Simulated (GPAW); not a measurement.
The system is VAs.

```
V As
1.0
     3.06811    0.00000    0.00000
     0.00000    3.06811    0.00000
     0.00000    0.00000    3.06811
V As
1 1
Cartesian
  0.0000 0.0000 0.0000
  1.5341 1.5341 1.5341
```

The cell was built by a generator and needn't be a form met in nature.

Base run:

| Item | Value |
| --- | --- |
| Program | GPAW 26.7.0 |
| Functional | r2SCAN |
| Potentials or basis | GPAW PAW data sets (gpaw-data 1.2.1) |
| Cutoff | 600 eV |
| Basis | pw |
| k mesh | 7 × 7 × 7 |
| Occupations | fermi-dirac, width 0.05 eV |
| Spin | collinear spin, ferromagnetic start |
| Starting moments | [2.0, 0.0] μB |
| Hubbard terms | V d U = 8 eV |

Its results: band gap on the k mesh none (metal or under the smearing width); pressure 56.6 GPa; net moment 2.49 μB per cell; site moments V +2.68; As -0.27 μB.

**Question.** The run is repeated on the same cell with these changes: hubbard terms from V d U = 8 eV to V d U = 6 eV. What comes out?

**Answer.** Band gap on the k mesh none (metal or under the smearing width); pressure 36.8 GPa; net moment 2.99 μB per cell; site moments V +2.80; As -0.20 μB.

Caveats: the pressure on the cell as given is tens of GPa; the PAW data sets were made with another functional, which shifts forces and pressure a little; the U is typed as a test and isn't derived for this compound.

Timing: of two timed runs behind this (inputs of 2 atoms), the shorter took 2.1 min of wall time and the longer 3 min, on one thread of Arm Neoverse V1. The hosts were shared with other jobs, which can slow a run.
